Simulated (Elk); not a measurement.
This Elk 11.2.3 (patched build) run on TbSe needs a look.

Contents of elk.in:

```
tasks
  0

xctype
  20

rgkmax
  8.0

gmaxvr
  14.0

lmaxapw
  9

lmaxo
  8

nrmtscf
  1.5

nempty
  0

epspot
  1e-06

epsengy
  1e-05

maxscl
  60

stype
  3

swidth
  0.001837466

tforce
  .true.

sppath
  './'

avec
  0.00000000000 5.99390490491 5.99390490491
  5.99390490491 0.00000000000 5.99390490491
  5.99390490491 5.99390490491 0.00000000000

atoms
  2
  'Tb.in'
  1
  0.0000000000 0.0000000000 0.0000000000   0.000 0.000 0.000
  'Se.in'
  1
  0.2500000000 0.2500000000 0.2500000000   0.000 0.000 0.000

ngridk
  5 5 5
```

File Tb.in:

```
 'Tb'                                       : spsymb
 'terbium'                                  : spname
  -65.0000                                  : spzn
   289703.1725                              : spmass
  0.248069E-06    2.6700    54.8918    700    : rminsp, rmt, rmaxsp, nrmt
  20                                        : nstsp
   1   0   1   2.00000  T                   : nsp, lsp, ksp, occsp, spcore
   2   0   1   2.00000  T
   2   1   1   2.00000  T
   2   1   2   4.00000  T
   3   0   1   2.00000  T
   3   1   1   2.00000  T
   3   1   2   4.00000  T
   3   2   2   4.00000  T
   3   2   3   6.00000  T
   4   0   1   2.00000  T
   4   1   1   2.00000  T
   4   1   2   4.00000  T
   4   2   2   4.00000  T
   4   2   3   6.00000  T
   4   3   3   5.00000  F
   4   3   4   4.00000  F
   5   0   1   2.00000  F
   5   1   1   2.00000  F
   5   1   2   4.00000  F
   6   0   1   2.00000  F
   1                                        : apword
    0.1500   0  F                           : apwe0, apwdm, apwve
   0                                        : nlx
   7                                        : nlorb
   0   2                                    : lorbl, lorbord
    0.1500   0  F                           : lorbe0, lorbdm, lorbve
    0.1500   1  F
   1   2                                    : lorbl, lorbord
    0.1500   0  F                           : lorbe0, lorbdm, lorbve
    0.1500   1  F
   2   2                                    : lorbl, lorbord
    0.1500   0  F                           : lorbe0, lorbdm, lorbve
    0.1500   1  F
   3   2                                    : lorbl, lorbord
    0.1500   0  F                           : lorbe0, lorbdm, lorbve
    0.1500   1  F
   3   2                                    : lorbl, lorbord
    0.1500   0  F                           : lorbe0, lorbdm, lorbve
   -0.1036   0  T
   0   2                                    : lorbl, lorbord
    0.1500   0  F                           : lorbe0, lorbdm, lorbve
   -1.7464   0  T
   1   2                                    : lorbl, lorbord
    0.1500   0  F                           : lorbe0, lorbdm, lorbve
   -0.8687   0  T
```

Contents of Se.in:

```
 'Se'                                       : spsymb
 'selenium'                                 : spname
  -34.0000                                  : spzn
   143935.2749                              : spmass
  0.342997E-06    2.2900    37.1314    500    : rminsp, rmt, rmaxsp, nrmt
  12                                        : nstsp
   1   0   1   2.00000  T                   : nsp, lsp, ksp, occsp, spcore
   2   0   1   2.00000  T
   2   1   1   2.00000  T
   2   1   2   4.00000  T
   3   0   1   2.00000  T
   3   1   1   2.00000  T
   3   1   2   4.00000  T
   3   2   2   4.00000  F
   3   2   3   6.00000  F
   4   0   1   2.00000  F
   4   1   1   2.00000  F
   4   1   2   2.00000  F
   1                                        : apword
    0.1500   0  F                           : apwe0, apwdm, apwve
   0                                        : nlx
   5                                        : nlorb
   0   2                                    : lorbl, lorbord
    0.1500   0  F                           : lorbe0, lorbdm, lorbve
    0.1500   1  F
   1   2                                    : lorbl, lorbord
    0.1500   0  F                           : lorbe0, lorbdm, lorbve
    0.1500   1  F
   2   2                                    : lorbl, lorbord
    0.1500   0  F                           : lorbe0, lorbdm, lorbve
    0.1500   1  F
   2   2                                    : lorbl, lorbord
    0.1500   0  F                           : lorbe0, lorbdm, lorbve
   -1.9444   0  T
   0   2                                    : lorbl, lorbord
    0.1500   0  F                           : lorbe0, lorbdm, lorbve
   -0.6402   0  T
```

Potentials or basis: APW+lo.

The run is started by

```bash
$ OMP_NUM_THREADS=2 elk
```

Output:

```text
┌─────────────────────────────────┐
│ Elk code version 11.2.3 started │
└─────────────────────────────────┘

Error(readinput): nempty <= 0 :    0.000000000
```

**Question.** What happened, and what is wrong with the input?

**Answer.** The program refused the input. The input holds a flaw that was put in on purpose: no empty states (nempty = 0).

A sound run on the same cell differs in these lines of the main input:
```diff
@@ -23 +23 @@
-  0
+  8
@@ -32 +32 @@
-  60
+  120
```
